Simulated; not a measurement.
The calculation used DFT PBE, scalar-relativistic, plane waves, PAW. Settings: cutoff 420 eV, Γ-centred meshes spaced at most about 0.3 Å⁻¹, and about 0.25 Å⁻¹ or finer for metals (2π included), Gaussian smearing. Cells run with spin keep no moment; the others have no spin polarisation.

These are static total energies at zero pressure.

Problem. Order these relaxed structures of Ta3TiN4 by energy, lowest first, with the energy over the lowest of them.
A.

```
CELL_PARAMETERS angstrom
2.94270 0.00000 0.00000
-1.47135 2.54845 0.00000
0.00000 0.00000 11.38258
ATOMIC_POSITIONS crystal
Ti 0.00000 0.00000 0.50000
Ta 0.00000 0.00000 0.00000
Ta 0.00000 0.00000 0.25496
Ta 0.00000 0.00000 0.74504
N 0.66667 0.33333 0.87328
N 0.66667 0.33333 0.12672
N 0.66667 0.33333 0.37788
N 0.66667 0.33333 0.62212
```

B.

```
CELL_PARAMETERS angstrom
4.38013 0.00000 0.00000
0.00000 4.38013 0.00000
0.00000 0.00000 4.38013
ATOMIC_POSITIONS crystal
Ti 0.00000 0.00000 0.00000
Ta 0.00000 0.50000 0.50000
Ta 0.50000 0.50000 0.00000
Ta 0.50000 0.00000 0.50000
N 0.50000 0.00000 0.00000
N 0.00000 0.00000 0.50000
N 0.50000 0.50000 0.50000
N 0.00000 0.50000 0.00000
```

Solution. A (0 meV/atom), B (122 meV/atom). Forms: A P-6m2; B Pm-3m. Counting N atoms around Ta and Ti (those within 1.25 times the shortest such distance or 1.15 times the sum of covalent radii): A has Ta 6, Ti 6; B has Ta 6, Ti 6. Both come from invented guesses. Shaken at random and relaxed again, A came back.

These runs have no spin–orbit coupling, which can matter for Ta. Cells without such a test can be saddle points. Some types were kept out of the candidates beforehand, so the set may lack a known form.
